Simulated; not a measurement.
# Mo(100) / 1 layer V(100) / Mo(100): resistance against film thickness

How does the resistance across the layers grow with the film in Mo(100) / 1 layer V(100) / Mo(100)?

Method: plane-wave DFT, PBE, PAW files; ballistic transport by layer matching (Landauer), zero bias; PAW set soft_1.

## (1) Starting point

The cell holds 12 atoms: 11 Mo and 1 V. Its edges and angles: a = 3.147 Å, b = 3.147 Å, c = 18.707 Å, α = 90.0°, β = 90.0°, γ = 90.0°. It derives from Mo and V. Regions: lead, 11 atoms (11 Mo); films, 1 atom (1 V). The structure is stacked along c, and the current runs across the ab planes.

## (2) With 1 layer

The film is laid into the lead at the lead's in-plane lattice, and the cell closes on the lead's own image. The mesh across the current, 24×24, is finer than the density's, because channels open and close sharply across the zone. Energies from -1 to 1 eV in steps of 0.036 eV cover the slope of the Fermi function at 300 K, so the program can form a conductance.

Contents of input.yaml:

```yaml
crystal:
  lattice:
    - [3.147, 0.0, 0.0]
    - [0.0, 3.147, 0.0]
    - [0.0, 0.0, 18.7073891108]
  atoms:
    - { symbol: Mo, position: [0.0, 0.0, 0.0420555747] }
    - { symbol: Mo, position: [0.5, 0.5, 0.1261667241] }
    - { symbol: Mo, position: [0.0, 0.0, 0.2102778734] }
    - { symbol: Mo, position: [0.5, 0.5, 0.2943890228] }
    - { symbol: Mo, position: [0.0, 0.0, 0.3785001722] }
    - { symbol: V, position: [0.5, 0.5, 0.4579444253] }
    - { symbol: Mo, position: [0.0, 0.0, 0.5373886784] }
    - { symbol: Mo, position: [0.5, 0.5, 0.6214998278] }
    - { symbol: Mo, position: [0.0, 0.0, 0.7056109772] }
    - { symbol: Mo, position: [0.5, 0.5, 0.7897221266] }
    - { symbol: Mo, position: [0.0, 0.0, 0.8738332759] }
    - { symbol: Mo, position: [0.5, 0.5, 0.9579444253] }
kpoints:
  mp_grid: { grid: [12, 12, 2] }
hamiltonian:
  xc: pbe
  pseudopotentials: { kind: paw, paw: { folder: soft_1 } }
scf:
  occupations: { method: fermi_dirac, width: 0.1 }
output:
  transmission: { leads: [[0, 1]], kmesh: [24, 24], e_range: [-1.0, 1.0], de: 0.036 }
  write_potential: true
  write_density: true
  volumetric_format: npy
  elf: true
```

Started as:

```sh
dft run input.yaml --threads 4 --pin off --max-ram 8192MiB --backend cpu --events-out ev --progress --plain --runs-dir out
```

Numbers of over 12 decimals in the logs are rounded to 6 here.

The log of the run:

```text
Engine: dft, x86_64-unknown-linux-gnu
Pseudopotentials: kind: paw
Pseudopotential: Mo, paw, valence charge 14, recommended cutoff 420 eV (normal), soft_1/Mo.paw
Pseudopotential: V, paw, valence charge 13, recommended cutoff 420 eV (normal), soft_1/V.paw
Functional definition: PBE
  parameter kappa = 0.804
  parameter beta = 0.066725
  exchange = pbe_x(kappa = kappa, mu = beta*pi^2/3)
  correlation = pbe_c(beta = beta)
Crystal: 12 atoms, lattice volume = 185.271 Å³
Basis set: ecut = 420 eV, 3639 PW (Γ)
Bands: 101, of which v1, the nominal top of the filled ones, is band 84 counted from 1 (83 counted from 0)
Symmetry: 16 space group operations
Space group: P4/mmm (ITA 123), of the structure as read, at distance tolerance 5.7e-5 Å
k-points: 56 of 288
Non-local potential: Mo, projectors of the file, l = 0: 3, l = 1: 2, l = 2: 2, l = 3: 1
Non-local potential: V, projectors of the file, l = 0: 3, l = 1: 2, l = 2: 3, l = 3: 1
PAW form: soft (Blöchl's): semilocal exchange-correlation on the pseudo side does not see the compensation charge
PAW one-centre angular grid: Mo, 590 points (default); XC on 64 Gauss nodes
PAW one-centre angular grid: V, 590 points (default); XC on 64 Gauss nodes
Initial density: superposition of atomic densities (chi_scale 0.1, normalization cell, long waves of neutral atoms (reshape's long-wave potential 3.11 eV rms, cloud 3.07 Å wide))
Initial wavefunctions: pseudopotential atomic-orbital guess
Functional: x = pbe(κ = 0.804, μ = 0.219515), c = pbe(β = 0.066725)
SCF iter   1: F=—  HF=-57453.042694 eV  |F-HF|=—  |Δ(HF+E_count)|=         —  Δρ=2.74e-1  dr2=7.53e2  ethr=3.10e-3  ⟨swp⟩=4.4  Hψ=17410  notcnv=0  defer=1
preconditioner: auto → Kerker (q_TF=auto, 2.681 Å⁻¹)  [metal: Δε(μ)=0.004 eV  Ē_g=4.669 eV  σ=0.100 eV  W_gap=0.01  n_scr=58 (ndim 8)  ℏωp=23.0 eV  f_vac=0.000  D(μ)=9.61/eV (n_scr^D=98)]
SCF iter   2: F=—  HF=-57433.935518 eV  |F-HF|=—  |Δ(HF+E_count)|=    1.91e1  Δρ=7.84e-2  dr2=4.37e1  ethr=3.10e-3  ⟨swp⟩=3.6  Hψ=12957  notcnv=0  defer=81
SCF iter   3: F=—  HF=-57430.436577 eV  |F-HF|=—  |Δ(HF+E_count)|=    3.50e0  Δρ=3.98e-2  dr2=1.76e1  ethr=3.10e-3  ⟨swp⟩=2.7  Hψ=11606  notcnv=0
SCF iter   4: F=—  HF=-57429.562676 eV  |F-HF|=—  |Δ(HF+E_count)|=   8.74e-1  Δρ=6.77e-3  dr2=1.30e0  ethr=3.10e-3  ⟨swp⟩=3.2  Hψ=13515  notcnv=0
SCF iter   5: F=—  HF=-57429.520078 eV  |F-HF|=—  |Δ(HF+E_count)|=   4.26e-2  Δρ=1.73e-3  dr2=1.39e-1  ethr=7.80e-4  ⟨swp⟩=2.8  Hψ=6960  notcnv=0
SCF iter   6: F=—  HF=-57429.517528 eV  |F-HF|=—  |Δ(HF+E_count)|=   2.55e-3  Δρ=8.52e-4  dr2=8.19e-3  ethr=8.34e-5  ⟨swp⟩=1.2  Hψ=6016  notcnv=0
SCF iter   7: F=—  HF=-57429.517427 eV  |F-HF|=—  |Δ(HF+E_count)|=   1.01e-4  Δρ=1.68e-4  dr2=3.91e-4  ethr=4.91e-6  ⟨swp⟩=1.1  Hψ=5795  notcnv=0
SCF iter   8: F=—  HF=-57429.517411 eV  |F-HF|=—  |Δ(HF+E_count)|=   1.52e-5  Δρ=6.33e-5  dr2=2.58e-5  ethr=2.34e-7  ⟨swp⟩=1.5  Hψ=5749  notcnv=0
SCF iter   9: F=—  HF=-57429.517349 eV  |F-HF|=—  |Δ(HF+E_count)|=   6.21e-5  Δρ=1.21e-5  dr2=1.03e-6  ethr=1.54e-8  ⟨swp⟩=2.0  Hψ=6031  notcnv=0
SCF iter  10: F=-57429.517349 eV  HF=-57429.517349 eV  |F-HF|=3.60e-8  |Δ(HF+E_count)|=   7.81e-8  Δρ=2.41e-6  dr2=3.97e-8  ethr=5.99e-11  ⟨swp⟩=6.6  Hψ=16172  notcnv=0
SCF 1 converged in 10 iterations: F = -57429.517349 eV  dr2 = 3.97e-8
  greatest PAW one-centre occupation: 1.000 electrons in one spin orbital (limit 2), on the V atom at site 5 (counted from 0), in its partial waves of l = 0
transmission: 346 of 3458 steps passed
transmission: 692 of 3458 steps passed
[...]
transmission: 3458 of 3458 steps passed
SCF converged after 10 iterations
Free energy (F): -57429.517349 eV
Harris-Foulkes:  -57429.517349 eV  (|F-HF|=3.60e-8)
Internal energy: -57429.305900 eV  (E = F + TS)
E sigma→0 (E₀):  -57429.411625 eV
Entropy (-TS):   -0.211449 eV (-17.621 meV/atom)
Fermi energy:    20.723350 eV
--- Per-component energies (eV) ---
  E_band       = -746.376519
  E_kinetic    = 4942.173699
  E_local      = -9453.907004  (includes V_loc(G=0)·N_el)
  E_nonlocal   = 1709.293419
  E_hartree    = 3295.082961
  E_xc         = -2055.946892
  E_vxc        = -2565.560188  (∫ρ·V_xc dr)
  E_paw        = -36454.692032  (= ΣΔE_a)
  E_vpaw       = -1968.542556  (= ΣTr[D̂ρ^β])
  E_aug_tail   = 0.001534  (compensation charges beyond the density's cutoff)
  E_ewald      = -19411.311585
  E_smearing   = -0.211449  (= −TS)
  E_closure    = -0.000000  (closes the sum)
  Σ components = -57429.517349   (vs F -57429.517349, Δ=0.00e0)
--- Band table (eV; the first three rows and the last of 56) ---
  k-point 0: bands = [... 80 lower, 20.0478, 20.1754, 20.1754, 20.1969, 20.4847, 20.4847, 20.5243, 20.5633, ... 13 higher]
  k-point 1: bands = [... 80 lower, 20.0500, 20.1578, 20.2298, 20.2298, 20.7421, 20.7421, 20.8852, 20.8852, ... 13 higher]
  k-point 2: bands = [... 80 lower, 20.1258, 20.2920, 20.4173, 20.4280, 20.6331, 20.7047, 20.9549, 21.0121, ... 13 higher]
  k-point 55: bands = [... 80 lower, 21.8859, 21.8859, 21.9579, 21.9579, 22.3925, 22.4721, 22.4775, 22.4778, ... 13 higher]
--- Transmission ---
  basis      : 89 plane waves across, 38 finite elements along
  points     : 91, standing for a mesh of 24 x 24
  filling    : by the input's occupations and mesh, since the crystals that have channels conduct as metals do. If one of these is a semiconductor, that mesh has misplaced its level
  energies   : 56 from -1.000000 to 0.980000 eV about the Fermi level, 0.036000 eV apart; the leads are filled to 0.000000 eV, and channels, transmission and decay are at 0.008000 eV
  crystal 0  : Mo1, at the sites [0, 1], period 1.5735 Å, over 17.31 Å; its Hamiltonian steps by up to 1.6 meV
    offset         : up to 0.0000 Å between an atom of the period and one for which it stands
    filled         : 20.6 meV under the level at which it is neutral
    channels       : 1.635417e0 a spin
    conductance    : 1.2870e15 S/m² at 300 K; may be off by some 0.0 % by where its bands' edges are placed, 6.5 % from the k-mesh, 0.9 % from the distance to neutral
    slowest decay  : 0.0502 /Å at (0.3333, 0.1250)
  junction   : crystal 0 to crystal 0, -0.70 to 16.44 Å
    transmission   : 1.239985e0 a spin
    conductance    : 9.8192e14 S/m² at 300 K (9.5744e14 on every other point, 9.8046e14 on every other energy)
    error estimate : 0.1 % from the energy spacing and 0.0 % from band edges of the leads and from resonances (wavevectors taken as independent; lower de), 5.6 % from the k-mesh, 0.4 % from the steps of its leads' Hamiltonians or their offsets (lay more layers), 0.8 % from the distance to neutral
    resistance     : 2.4138e-4 Ω µm² beyond half of each lead's own
```

It took 2.3 min on 4 threads of Intel Xeon Platinum 8559C (Emerald Rapids), shared host; peak memory 1.2 GiB; 7.7 min of CPU time.

This run has no spin polarisation, although V can carry a moment.

This step gave:

| Quantity | Value |
| --- | --- |
| free energy | -57429.5173 eV |
| energy at zero smearing | -57429.4116 eV |
| Fermi energy | 20.72 eV |
| cell area | 9.904 Å² |
| step of the lead's potential | 1.6 meV |
| ballistic conductance of the lead | 1.29e15 S/m² |
| estimated errors of the lead's conductance | 0, 6.5, 0.9 % (band edges, k-mesh, distance from neutral) |
| lead conductance per cell | 1.645 G₀ |
| conductance of the junction | 9.82e14 S/m² |
| junction conductance per cell | 1.255 G₀ |
| estimated errors of the junction's conductance | 0.1, 0, 5.6, 0.4, 0.8 % (energy step, band edges, k-mesh, leads' steps, distance from neutral) |
| area resistance that the stack adds (contact term taken off, spin by spin) | 0.2414 fΩ m² |

Per spin. The transmission, zone mean by energy, zero at the Fermi level:

```tsv
energy (eV)	transmission, zone mean
-1.000	1.35
-0.892	1.34
-0.820	1.30
-0.712	1.28
-0.640	1.27
-0.532	1.25
-0.424	1.21
-0.352	1.22
-0.244	1.20
-0.136	1.21
-0.064	1.22
0.008	1.24
0.044	1.29
0.116	1.31
0.224	1.37
0.332	1.44
0.404	1.58
0.512	1.74
0.620	1.84
0.692	1.93
0.800	2.06
0.872	2.16
0.980	2.19
```

Per spin. Open channels, zone mean, lead against energy, zero at the Fermi level:

energy (eV), open channels, zone mean, lead and a bar from the least value:
```
   -1.000       1.78 ######
   -0.892       1.75 #####
   -0.820       1.69 ###
   -0.712       1.64 ##
   -0.640       1.58 #
   -0.532       1.63 ##
   -0.424       1.56 
   -0.352       1.59 #
   -0.244       1.56 
   -0.136       1.59 #
   -0.064       1.59 #
    0.008       1.64 ##
    0.044       1.70 ####
    0.116       1.68 ###
    0.224       1.94 ##########
    0.332       2.12 ##############
    0.404       2.18 ################
    0.512       2.30 ###################
    0.620       2.45 #######################
    0.692       2.50 ########################
    0.800       2.60 ##########################
    0.872       2.71 #############################
    0.980       2.75 ##############################
```

Transmission over k1 and k2. At 0.0080 eV from the Fermi level.

Ten even steps from '0' (0.00) to '9' (3.92):
```
444200004698789640000244
442200000677777600000224
522000000059995000000022
000000000046664000000000
000000000136663100000000
000000001234443210000000
000000012344444321000000
440000123344444332100004
566001233455555433210066
997543344562726544334579
887966444528882544466978
777966444578887544466977
887966444528882544466978
997543344562726544334579
566001233455555433210066
440000123344444332100004
000000012344444321000000
000000001234443210000000
000000000136663100000000
000000000046664000000000
522000000059995000000022
442200000677777600000224
444200004698789640000244
444500004598789540000544
```
Columns: k1 (b1) from -0.5 to 0.458; rows upwards: k2 (b2) from -0.5 to 0.458.

Open channels over k1 and k2. At 0.0080 eV from the Fermi level.

Ten even steps from '_' (0.00) to '@' (5.00):
```
======::________==%%%%%%%%%%%%%%==________::====
====::::__________**%%%%%%%%%%**__________::::==
==::::::__________::**%%@@%%**::__________::::::
____________________==******==__________________
__________________::**********::________________
________________::==============::______________
______________::::==============::::____________
====________::::==================::::________==
%%%%**::__::========%%%%%%%%%%========::__::**%%
%%%%%%**==**======%%%%==%%==%%%%======**==**%%%%
%%%%%%%%****======%%==%%%%%%==%%======****%%%%%%
%%%%%%@@****======%%%%%%%%%%%%%%======****@@%%%%
%%%%%%%%****======%%==%%%%%%==%%======****%%%%%%
%%%%%%**==**======%%%%==%%==%%%%======**==**%%%%
%%%%**::__::========%%%%%%%%%%========::__::**%%
====________::::==================::::________==
______________::::==============::::____________
________________::==============::______________
__________________::**********::________________
____________________==******==__________________
==::::::__________::**%%@@%%**::__________::::::
====::::__________**%%%%%%%%%%**__________::::==
======::________==%%%%%%%%%%%%%%==________::====
========________==%%%%%%%%%%%%%%==________======
```
Columns: k1 (b1) from -0.5 to 0.458; rows upwards: k2 (b2) from -0.5 to 0.458.

Electrostatic potential energy in the ca plane at fractional y = 0.500, with atoms of Mo and V within 0.2 Å of it. With pseudopotentials it is smooth inside the atoms' cores, unlike the true potential.

Ten even steps from '0' (-55 eV) to '9' (22 eV), each cell a mean:
```
99999999999999999999999999999999999999999999
99998678999876899998789999767999986689999767
89984126999621489975458997313799852259997313
69972004898400279964447996100599830038995001
79973015999510389974448997201699840048996102
89996447999744699986569998545899974479998545
99999889999988999999999999988999998899999889
99999999999999999999999999999999999999999999
```
Columns run along c (18.7 Å; values clipped at the 3rd and 97th percentile), rows up along a (3.1 Å). Atoms in or near the plane, at fractional coordinates: Mo at (0.13, 0.50), Mo at (0.29, 0.50), V at (0.46, 0.50), Mo at (0.62, 0.50), Mo at (0.79, 0.50), Mo at (0.96, 0.50).

Valence density in the ca plane at fractional y = 0.500, with atoms of Mo and V within 0.2 Å of it. It is the smooth field of the valence electrons, not physical close to the nuclei.

Values in units of 1e0 e/Å³, 5 rows by 16 columns, each cell a mean:
```
0.3 0.3 0.4 0.3 0.4 0.3 0.3 0.3 0.3 0.4 0.4 0.3 0.4 0.3 0.3 0.4
0.4 1.7 2.5 0.3 2.9 1.3 0.5 3.9 0.3 2.0 2.2 0.3 3.1 1.1 0.7 3.4
0.5 2.9 4.2 0.3 4.8 2.2 0.9 9.3 0.4 3.4 3.8 0.4 5.2 1.8 1.1 5.8
0.3 1.0 1.5 0.3 1.7 0.8 0.4 1.8 0.3 1.2 1.3 0.3 1.8 0.7 0.5 2.0
0.3 0.3 0.3 0.3 0.3 0.3 0.2 0.2 0.3 0.3 0.3 0.3 0.3 0.3 0.3 0.3
```
Columns run along c (18.7 Å), rows up along a (3.1 Å). Atoms in or near the plane, at fractional coordinates: Mo at (0.13, 0.50), Mo at (0.29, 0.50), V at (0.46, 0.50), Mo at (0.62, 0.50), Mo at (0.79, 0.50), Mo at (0.96, 0.50).

ELF in the ca plane at fractional y = 0.500, with atoms of Mo and V within 0.2 Å of it. It is the smooth field of the valence electrons, not physical close to the nuclei.

Ten even steps from '0' (0.12) to '9' (0.70), each cell a mean:
```
55453124545421355553235555312454541145454213
25532332454233235520003652232245323323542232
23427994242599724317861432899324269961423998
32228686131686922129980223959413187781315859
22328896131698823228980323989413178971314989
24524763353367425413421542576245247732532675
45542013555210245540014553101355421124553101
54455345545543554565456445434554553355455434
```
Columns run along c (18.7 Å), rows up along a (3.1 Å). Atoms in or near the plane, at fractional coordinates: Mo at (0.13, 0.50), Mo at (0.29, 0.50), V at (0.46, 0.50), Mo at (0.62, 0.50), Mo at (0.79, 0.50), Mo at (0.96, 0.50).

The lead's potential steps by 1.6 meV from period to period, small in itself. The program estimates the junction's conductance to 5.6 % from the k-mesh, 0.8 % from the leads' distance from neutral and 0.4 % from their steps.

By hand: 1/G − 1/G_lead = 1/0.9819 − 1/1.287 = 0.241 fΩ m² with G in 10¹⁵ S/m².

## (3) With 3 layers, film layers 3

The stack now holds 3 film layers; the k-mesh follows the cell, and the energies span -0.27 to 0.27 eV.

System of this step: Mo(100) / 3 layers V(100) / Mo(100). The cell holds 14 atoms: 11 Mo and 3 V. Its edges and angles: a = 3.147 Å, b = 3.147 Å, c = 21.505 Å, α = 90.0°, β = 90.0°, γ = 90.0°. It derives from Mo and V. Regions: lead, 11 atoms (11 Mo); films, 3 atoms (3 V). The structure is stacked along c, and the current runs across the ab planes.

Contents of input.yaml:

```yaml
crystal:
  lattice:
    - [3.147, 0.0, 0.0]
    - [0.0, 3.147, 0.0]
    - [0.0, 0.0, 21.5051673325]
  atoms:
    - { symbol: Mo, position: [0.0, 0.0, 0.0365842306] }
    - { symbol: Mo, position: [0.5, 0.5, 0.1097526917] }
    - { symbol: Mo, position: [0.0, 0.0, 0.1829211528] }
    - { symbol: Mo, position: [0.5, 0.5, 0.2560896139] }
    - { symbol: Mo, position: [0.0, 0.0, 0.3292580751] }
    - { symbol: V, position: [0.5, 0.5, 0.3983667936] }
    - { symbol: V, position: [0.0, 0.0, 0.4634157694] }
    - { symbol: V, position: [0.5, 0.5, 0.5284647453] }
    - { symbol: Mo, position: [0.0, 0.0, 0.5975734638] }
    - { symbol: Mo, position: [0.5, 0.5, 0.6707419249] }
    - { symbol: Mo, position: [0.0, 0.0, 0.7439103861] }
    - { symbol: Mo, position: [0.5, 0.5, 0.8170788472] }
    - { symbol: Mo, position: [0.0, 0.0, 0.8902473083] }
    - { symbol: Mo, position: [0.5, 0.5, 0.9634157694] }
kpoints:
  mp_grid: { grid: [12, 12, 2] }
hamiltonian:
  xc: pbe
  pseudopotentials: { kind: paw, paw: { folder: soft_1 } }
scf:
  occupations: { method: fermi_dirac, width: 0.1 }
output:
  transmission:
    leads: [[0, 1]]
    kmesh: [24, 24]
    e_range: [-0.27, 0.27]
    de: 0.036
  write_potential: true
  write_density: true
  volumetric_format: npy
```

The log of the run:

```text
[...]
Crystal: 14 atoms, lattice volume = 212.979 Å³
Basis set: ecut = 420 eV, 4207 PW (Γ)
Bands: 116, of which v1, the nominal top of the filled ones, is band 97 counted from 1 (96 counted from 0)
Symmetry: 16 space group operations
[...]
k-points: 56 of 288
[...]
--- Transmission ---
  basis      : 89 plane waves across, 40 finite elements along
  points     : 91, standing for a mesh of 24 x 24
[...]
filled         : 17.1 meV under the level at which it is neutral
    channels       : 1.656250e0 a spin
[...]
slowest decay  : 0.0314 /Å at (0.3750, 0.3750)
  junction   : crystal 0 to crystal 0, -0.70 to 19.23 Å
    transmission   : 9.340592e-1 a spin
[...]
resistance     : 5.9042e-4 Ω µm² beyond half of each lead's own
[key lines of the parts left out:]
SCF converged after 12 iterations
Free energy (F): -63254.336726 eV
Fermi energy:    20.097932 eV
```

Wall time 82 s (4 threads); peak memory 1.4 GiB; 4.3 min of CPU time.

Numbers from this step:

* free energy: -63254.3367 eV
* energy at zero smearing: -63254.1719 eV
* Fermi energy: 20.10 eV
* step of the lead's potential: 3.3 meV
* estimated errors of the lead's conductance: 0, 6.5, 0.7 % (band edges, k-mesh, distance from neutral)
* lead conductance per cell: 1.647 G₀
* conductance of the junction: 7.32e14 S/m²
* junction conductance per cell: 0.9355 G₀
* estimated errors of the junction's conductance: 0.2, 0, 7.2, 1.2, 0.3 % (energy step, band edges, k-mesh, leads' steps, distance from neutral)
* area resistance that the stack adds (contact term taken off, spin by spin): 0.5904 fΩ m²

Per spin. Transmission, zone mean against energy, zero at the Fermi level:

```tsv
energy (eV)	transmission, zone mean
-0.270	0.917
-0.234	0.920
-0.198	0.915
-0.162	0.921
-0.126	0.931
-0.090	0.925
-0.054	0.937
-0.018	0.926
0.018	0.934
0.054	0.948
0.090	0.973
0.126	0.954
0.162	0.930
0.198	0.916
0.234	0.905
0.270	0.878
```

The conductance of the junction is 7.3e14 S/m², 25 % under the 9.8e14 S/m² of the last finished run.

(Part 1 of 2 ends here.)

[Logs are printed without paths, hosts, clocks, repeated set-up lines and the standing remarks that a program may print on its own settings, such as how far it seeks lower states.]

[Hosts, paths, dates, database ids (printed as entryN), source tags and the programs' standing remarks are cut or masked in the printed files.]
